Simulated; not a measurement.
All numbers below come from DFT PBE, scalar-relativistic, plane waves, PAW. Settings: cutoff 420 eV, Γ-centred meshes spaced at most about 0.3 Å⁻¹, and about 0.25 Å⁻¹ or finer for metals (2π included), Gaussian smearing. No spin polarisation in the final relaxations.

These are static total energies at zero pressure.

Compare these two cells of Li3Sb, each relaxed at this level.

A.

```
CELL_PARAMETERS angstrom
3.08298 0.00000 0.00000
0.00000 4.56398 0.00000
0.00000 0.00000 5.61257
ATOMIC_POSITIONS crystal
Li 0.50000 0.50000 0.77556
Li 0.50000 0.50000 0.22444
Li 0.50000 0.00000 0.50000
Sb 0.00000 0.00000 0.00000
```

B.

```
CELL_PARAMETERS angstrom
-2.75761 2.75761 2.75761
2.75761 -2.75761 2.75761
2.75761 2.75761 -2.75761
ATOMIC_POSITIONS crystal
Li 0.00000 0.50000 0.50000
Li 0.50000 0.00000 0.50000
Li 0.50000 0.50000 0.00000
Sb 0.00000 0.00000 0.00000
```

Question: Which form is favoured at zero pressure, and by what margin per atom?

Answer: They are level within the accuracy (4 meV/atom apart, with B the lower in these runs). A has space group Pmmm (No. 47), 19.7 Å³/atom and no gap on its mesh; B has space group Im-3m (No. 229), 21.0 Å³/atom and a gap of 0.86 eV. Counting Li atoms around Sb (those within 1.25 times the shortest such distance or 1.15 times the sum of covalent radii), A has Sb 12 and B has Sb 6. Both come from invented guesses. A third cell relaxed alike, in P6/mmm, lies 183 meV/atom below the lower of the two. The part of the Crystallography Open Database at hand lists Li3Sb in space groups No. 194, 225; no cell shown has one of them.

The k mesh leaves some 4 meV/atom of noise in the energy of each metallic cell. Spin–orbit coupling, which can matter for Sb, is left out. Kohn–Sham gaps at this level usually fall short of measured ones. The missing spin–orbit coupling can work the other way here. Cells relaxed within their symmetry can be saddle points.

Cost: 3 of the runs behind this (PBE cell relaxation; inputs of 4 atoms) needed 3.9 to 55 s of wall time each, on one thread of AMD EPYC 9R14 (Zen 4). Launch command: `dft run input.yaml --threads 1 --pin off --max-ram 2560MiB --backend cpu --events-out ev --progress --plain --runs-dir out`. The hosts were shared, so the times are rough. The program was a development build.
